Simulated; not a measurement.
# Forms of Al₂BP₃: one energy to predict

Method: DFT PBE, scalar-relativistic, plane waves, PAW. Settings: cutoff 420 eV, Γ-centred meshes spaced at most about 0.3 Å⁻¹, and about 0.25 Å⁻¹ or finer for metals (2π included), Gaussian smearing. No spin polarisation.

These are static total energies at zero pressure. Rows are sorted by volume; energies count from the lowest form computed. Coordination counts P atoms around Al and B (those within 1.25 times the shortest such distance or 1.15 times the sum of covalent radii; a plus sign parts nearer from farther groups; the shortest distance is added where it is long for a bond). The table shows 6 of 10 forms computed.

```tsv
row	form	source	atoms	coordination	V (Å³/atom)	gap on mesh (eV)	ΔE (meV/atom)
1	P4/mmm	invented	6	Al 8, B 8 from 2.4 Å	13.3	0	875
2	P-3m1	invented	6	Al 3, B 6+2 from 3.5 Å	14.1	0	463
3	R-3m	invented	6	Al 3, B 6 from 2.3 Å	15.1	0	834
4	I-4m2	invented	6	Al 4, B 4	17.6	0.90	0
5	P6_3mc	invented	12	Al 4, B 1+3	17.8	0.92	?
6	P3m1	invented	6	Al 4, B 1+3	17.8	1.07	27
```

The cell of row 5:

```cif
data_structure
_symmetry_space_group_name_H-M 'P6_3mc'
_symmetry_Int_Tables_number 186
_cell_length_a 3.6525
_cell_length_b 3.6525
_cell_length_c 18.4951
_cell_angle_alpha 90.000
_cell_angle_beta 90.000
_cell_angle_gamma 120.000
_cell_volume 213.68
loop_
_atom_site_label
_atom_site_type_symbol
_atom_site_symmetry_multiplicity
_atom_site_Wyckoff_symbol
_atom_site_fract_x
_atom_site_fract_y
_atom_site_fract_z
_atom_site_occupancy
Al1 Al 2 b 0.33333 0.66667 0.99518 1
Al2 Al 2 b 0.33333 0.66667 0.67327 1
B1 B 2 b 0.33333 0.66667 0.33657 1
P1 P 2 b 0.33333 0.66667 0.12285 1
P2 P 2 b 0.33333 0.66667 0.44435 1
P3 P 2 b 0.33333 0.66667 0.80278 1
```

Question: How far above the lowest form does the open row lie?

Answer: 38 meV/atom, which puts it above row 6 and below row 2. Counting P atoms around Al and B, row 5 has Al 4, B 1+3 and the lowest form (row 4) has Al 4, B 4.

An observed structure of this formula, if there is one, may be missing.

Kohn–Sham gaps at this level usually fall short of measured ones. Cells relaxed within their symmetry can be saddle points. Some types were kept out of the candidates beforehand, so the set may lack a known form.
